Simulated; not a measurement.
PAs as a puckered monolayer was relaxed with 5 functionals in a plane-wave code, cell and atoms free, the symmetry of the start kept (meshes: PBE 6×8×1, r2SCAN 6×6×1, PBEsol 6×6×1, LDA 6×6×1, HSE06 4×4×1). Simulation only: spin-unpolarised, and no claim that this is the phase found in nature.

The PBEsol result:
```yaml
crystal:
  lattice:
    - [4.36589, 0.00000, 0.00000]
    - [0.00000, 3.50758, 0.00000]
    - [0.00000, 0.00000, 28.04329]
  atoms:
    - { symbol: P, position: [0.05597, 0.00000, 0.37699] }
    - { symbol: As, position: [0.41961, 0.50000, 0.38141] }
    - { symbol: As, position: [0.58039, 0.50000, 0.29612] }
    - { symbol: P, position: [0.94403, 0.00000, 0.30054] }
```
Periodic in the plane only; c spans the vacuum.

The sheet's in-plane cell has a = 4.366 Å, b = 3.508 Å (γ = 90.0°), and its outermost atoms lie 2.39 Å apart along the normal. Around P lie 1 P at 2.20 Å and 2 As at 2.37 Å; around As lie 2 P at 2.37 Å and 1 As at 2.49 Å.

(1) How does the cell change with r2SCAN?

(2) What lattice does LDA give?

(3) Held at the r2SCAN cell, what mean stress do LDA and PBE find, and does its sign point to their own minimum?

Results:

(1) a = 4.702 Å, b = 3.472 Å; the area differs by +6.6 % from PBEsol's. P is surrounded by 1 P at 2.22 Å and 2 As at 2.35 Å; As is surrounded by 2 P at 2.35 Å and 1 As at 2.50 Å.

(2) a = 4.284 Å, b = 3.496 Å; the area differs by -2.2 % from PBEsol's. Around P lie 1 P at 2.19 Å and 2 As at 2.36 Å; around As lie 2 P at 2.36 Å and 1 As at 2.48 Å.

(3) Yes. LDA -1.47 N/m, and its relaxed area is -8.2 % from r2SCAN's; PBE +0.96 N/m, and its relaxed area is +0.2 % from r2SCAN's. Compression counts positive, so a positive stress asks for a larger cell.

Timing: 7 timed runs behind this (inputs of 4 atoms) took 9 s to 3.7 min of wall time each (median 44 s), on 2 threads of AMD EPYC 7R13 (Zen 3), plus one NVIDIA H100 GPU for 5 of the runs. Of these: LDA single point, 9 s on 2 threads; r2SCAN relaxation, 20 s on one NVIDIA H100 GPU, with 2 threads; PBEsol relaxation, 51 s on one NVIDIA H100 GPU, with 2 threads; HSE06 relaxation, 3.7 min on one NVIDIA H100 GPU, with 2 threads. This isn't a like-for-like benchmark. The hosts were shared, so the times are rough. The program was a development build.
